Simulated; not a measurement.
The cell is B4SbP3, ordered on the zincblende lattice (P-4m2) with 8 atoms a cell; cell and atoms were relaxed with r2SCAN. The symmetry is P-4m2 (No. 115, tetragonal); a = 3.326 Å, c = 9.485 Å in the conventional setting, 13.11 Å³ an atom. P has 4 B at 1.98–2.01 Å; B has 4 P at 2.00–2.01 Å; P has 4 B at 2.00 Å; B has 2 P at 1.98 Å and 2 Sb at 2.19 Å; Sb has 4 B at 2.19 Å and 4 Sb at 3.33 Å.

```cif
data_structure
_symmetry_space_group_name_H-M 'P-4m2'
_symmetry_Int_Tables_number 115
_cell_length_a 3.3255
_cell_length_b 3.3255
_cell_length_c 9.4851
_cell_angle_alpha 90.000
_cell_angle_beta 90.000
_cell_angle_gamma 90.000
_cell_volume 104.90
loop_
_atom_site_label
_atom_site_type_symbol
_atom_site_symmetry_multiplicity
_atom_site_Wyckoff_symbol
_atom_site_fract_x
_atom_site_fract_y
_atom_site_fract_z
_atom_site_occupancy
P1 P 2 e 0.00000 0.00000 0.23588 1
B1 B 2 g 0.00000 0.50000 0.11768 1
P2 P 1 b 0.50000 0.50000 0.00000 1
B2 B 2 g 0.00000 0.50000 0.65089 1
Sb1 Sb 1 c 0.50000 0.50000 0.50000 1
```

The questions ask for values computed with a PAW code on this geometry. These are computed values for a non-magnetic cell that may be hypothetical; none is a measurement.

Given (8×8×4 mesh): With PBE the valence top lies at Γ and the conduction bottom at Z, 0.53 eV higher; the smallest vertical gap, at Γ, is 0.61 eV.

Q: How does the gap change from PBE to r2SCAN (8×8×4)?

A: The r2SCAN gap is indirect, 0.65 eV (Γ to Z), below the direct gap of 0.72 eV at Γ. The gap differs by +0.12 eV from PBE's.

Q: What does HSE06 give for the gap (4×4×2 mesh)?

A: With HSE06 the valence top lies at Γ and the conduction bottom at Z, 1.22 eV higher; the smallest vertical gap, at Γ, is 1.28 eV. The gap differs by +0.69 eV from PBE's.

Q: How strongly does the crystal screen a field with clamped ions (r2SCAN)?

A: The electronic dielectric tensor ε∞ is 9.36 along x and y, 9.57 along z. Born charges, averaged over directions: P +0.27 to +0.53, B -0.95 to -0.36, Sb +1.29 e.

Q: What do these levels agree on?

A: r2SCAN covers 17 % of the step from PBE to HSE06, while HSE06 needs about 3 times r2SCAN's rough cost (on a coarser mesh). All these functionals give a gap of the same kind, indirect.

The meshes of the hybrids are coarse, so their gaps aren't converged to the digits shown.

Run times: 8 timed runs behind this (inputs of 8 atoms) took 5.7 to 60 s of wall time each (median 24 s), on 4 threads of Arm Neoverse V2. For example: PBE band structure, 5.7 s; r2SCAN single point, 8.7 s; PBE relaxation, 18 s; r2SCAN relaxation, 25 s; HSE06 single point, 31 s. Launch command: `dft run input.yaml --threads 4 --pin off --max-ram 6451MiB --backend cpu --events-out ev --progress --plain --runs-dir out`. The times give a sense of scale, and aren't a controlled comparison. The hosts were shared, so the times are rough. The program was a development build.
